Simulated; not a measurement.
## Zn3CdTe4: stable or not

The structure comes from a generated guess, relaxed at this level; another structure or a mixture of phases may lie lower.

Computed with an electronic-structure code, DFT PBE, scalar-relativistic, plane waves, PAW. Settings of the last relaxation (8-atom cell): 420 eV, 6×4×4 k points, Gaussian smearing of 0.02 eV, no spin polarisation.

```yaml
crystal:
  lattice:
    - [4.43807, 0.00000, 0.00000]
    - [0.00000, 8.89850, 0.00000]
    - [0.00000, 0.00000, 6.29377]
  atoms:
    - { symbol: Zn, position: [0.00000, 0.75819, 0.00030] }
    - { symbol: Zn, position: [0.50000, 0.00000, 0.50089] }
    - { symbol: Zn, position: [0.00000, 0.24181, 0.00030] }
    - { symbol: Cd, position: [0.50000, 0.50000, 0.50080] }
    - { symbol: Te, position: [0.50000, 0.76198, 0.75948] }
    - { symbol: Te, position: [0.00000, 0.00000, 0.25757] }
    - { symbol: Te, position: [0.50000, 0.23802, 0.75948] }
    - { symbol: Te, position: [0.00000, 0.50000, 0.22118] }
```

The zero of energy is the elements' standard structures at the same level; no fitted shifts are applied.

Q: These tests were run: energy against the elements; random kick, then relaxation without symmetry; phonons on a 2×1×1 q mesh; elastic tensor. What do they show?

A:

```json
{"test": "energy against the elements", "result": "−0.459 eV/atom"}
{"test": "random kick, then relaxation without symmetry", "result": "returns"}
{"test": "phonons on a 2×1×1 q mesh", "result": "no imaginary mode on the mesh, but the interpolation dips to 8i cm⁻¹ between its points"}
{"test": "elastic tensor", "result": "least eigenvalue 13 GPa"}
```

It fails none of these tests. Other phases of the system weren't compared here, so this isn't yet thermodynamic stability.

These runs have no spin–orbit coupling, which can matter for Te. The reference form of Te is held partly by dispersion forces, which this level lacks. The kick test ran on a coarse mesh. The run for the phonons used a 6×4×4 k mesh. The run for the elastic tensor used a 6×4×4 k mesh.

Wall-clock times, where recorded: PBE single point (8 atoms), 3.5 s; PBE cell relaxation (8 atoms), 20 s; PBE phonon run, 11 min; PBE elastic-constant run (8 atoms), 13 min. They ran on 4 threads of Intel Xeon 6975P-C (Granite Rapids). Launch command: `dft run input.yaml --threads 4 --pin off --max-ram 8192MiB --backend cpu --events-out ev --progress --plain --runs-dir out`. Each time covers all that its run computed. The hosts were shared, and the program was a development build.
